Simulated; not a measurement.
The calculation used DFT PBE, scalar-relativistic, plane waves, PAW. All cells share a 420 eV cutoff and Γ-centred k meshes spaced at most about 0.3 Å⁻¹ (about 0.25 or finer for metals, 2π included). Spin is collinear in cells that carry moments; the others ran without spin or lost their moments.

Each guess is relaxed in cell and atoms at zero pressure, on a coarse mesh first where it starts far from rest and then on a converged one. The steps can't lower the symmetry of the start, but it can rise. Energies are static (0 K, no zero-point motion).

Two unrelaxed guesses for Sc3BP2:

Guess 1.

Space group P4/mmm (No. 123). a = 4.117 Å, b = 4.117 Å, c = 6.750 Å, α = 90.00°, β = 90.00°, γ = 90.00°
```json
{"atom": "Sc", "site": "1a", "symmetry": "4/mmm", "x": "0.0000", "y": "0.0000", "z": "0.0000"}
{"atom": "Sc", "site": "1b", "symmetry": "4/mmm", "x": "0.0000", "y": "0.0000", "z": "0.5000"}
{"atom": "Sc", "site": "1c", "symmetry": "4/mmm", "x": "0.5000", "y": "0.5000", "z": "0.0000"}
{"atom": "B", "site": "1d", "symmetry": "4/mmm", "x": "0.5000", "y": "0.5000", "z": "0.5000"}
{"atom": "P", "site": "2e", "symmetry": "mmm.", "x": "0.0000", "y": "0.5000", "z": "0.5000"}
```

Guess 2.

Space group P4/mmm (No. 123). a = 4.082 Å, b = 4.082 Å, c = 6.597 Å, α = 90.00°, β = 90.00°, γ = 90.00°
```csv
atom,site,symmetry,x,y,z
Sc,1a,4/mmm,0.0000,0.0000,0.0000
Sc,2h,4mm,0.5000,0.5000,0.7787
B,1d,4/mmm,0.5000,0.5000,0.5000
P,2e,mmm.,0.0000,0.5000,0.5000
```

Question: Which guess leads to the lower structure, and by how much?

Answer: Guess 2 ends lower, by 229 meV/atom. Guess 1: P4/mmm at 19.1 Å³/atom → P4/mmm at 19.7 Å³/atom; Guess 2: P4/mmm at 18.3 Å³/atom → P4/mmm at 20.3 Å³/atom. The shortest distance is 2.42 Å (Sc–B and Sc–Sc) in the end of guess 1 and 1.97 Å (B–P) in the end of guess 2. End of guess 1. Conventional cell: a = 4.935 Å, c = 4.850 Å. Sc on its first site is surrounded by 2 Sc at 2.42 Å and 8 P at 3.46 Å; B is surrounded by 2 Sc at 2.42 Å and 4 P at 2.47 Å; P has 2 B at 2.47 Å and 2 Sc at 2.47 Å; 2 more sites not described. End of guess 2. Conventional cell: a = 3.948 Å, c = 7.811 Å. Sc on a site of symmetry 4/mmm has 8 Sc at 3.26 Å; B has 4 P at 1.97 Å and 2 Sc at 2.22 Å; P is surrounded by 2 B at 1.97 Å, 4 P at 2.79 Å and 4 Sc at 2.97 Å; 1 more site not described.

Ends held by symmetry can be saddle points. Neither end is the lowest form computed: that has space group P1 (No. 1) and lies 1.11 eV/atom below the better end. Even the lowest of the cells shown lies +0.26 eV/atom against the elements. The magnetic state reached may not be the lowest. Some structure types and database cells were kept out of the candidates from the start, so a known form may be missing.
